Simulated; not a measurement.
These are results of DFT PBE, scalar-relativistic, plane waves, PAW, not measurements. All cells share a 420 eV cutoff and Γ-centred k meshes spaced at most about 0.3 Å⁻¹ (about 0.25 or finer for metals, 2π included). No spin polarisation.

All energies are static (0 K, no zero-point motion).

Compare these two cells of SiPbS₃, each relaxed at this level.

A.

```xyz
5
Lattice="3.6262 2.0936 4.5788 -3.6262 2.0936 4.5788 0.0000 -4.1872 4.5788" Properties=species:S:1:pos:R:3 pbc="T T T"
Si    0.0000    0.0000    2.9677
Pb    0.0000    0.0000    6.1579
S     1.8762    1.0832    7.9174
S    -1.8762    1.0832    7.9174
S     0.0000   -2.1664    7.9174
```

B.

```xyz
5
Lattice="5.1357 0.0000 0.0000 0.0000 5.1357 0.0000 0.0000 0.0000 5.1357" Properties=species:S:1:pos:R:3 pbc="T T T"
Si    2.5679    2.5679    2.5679
Pb    0.0000    0.0000    0.0000
S     2.5679    0.0000    0.0000
S     0.0000    2.5679    0.0000
S     0.0000    0.0000    2.5679
```

Question: Which form is favoured at zero pressure, and by what margin per atom?

Answer: A is lower, by 1.15 eV/atom. A has space group R3m (No. 160), 41.7 Å³/atom and a gap of 0.89 eV on its mesh; B has the cubic perovskite type, space group Pm-3m (No. 221), 27.1 Å³/atom and no gap. Counting S atoms around Pb and Si (those within 1.25 times the shortest such distance or 1.15 times the sum of covalent radii; a plus sign parts nearer from farther groups; the shortest distance is added where it is long for a bond), A has Si 3, Pb 3+3 and B has Si 12 from 3.6 Å, Pb 6. The lower one is the more open, so pressure narrows the difference. In A, around Si lie 3 S at 2.05 Å and 1 Pb at 3.19 Å; around Pb lie 3 S at 2.79 Å, 1 Si at 3.19 Å and 3 S at 3.47 Å; S has 1 Si at 2.05 Å, 1 Pb at 2.79 Å and 1 Pb at 3.47 Å. In B, Si has 12 S at 3.63 Å (long contacts); Pb has 6 S at 2.57 Å; around S lie 2 Pb at 2.57 Å, 4 Si at 3.63 Å and 8 S at 3.63 Å. Both come from invented guesses.

These runs have no spin–orbit coupling, which can matter for Pb. Kohn–Sham gaps at this level usually fall short of measured ones. The missing spin–orbit coupling can work the other way here. The zero gap of Pm-3m may come from the functional, which often closes small gaps. Cells relaxed within their symmetry can be saddle points.
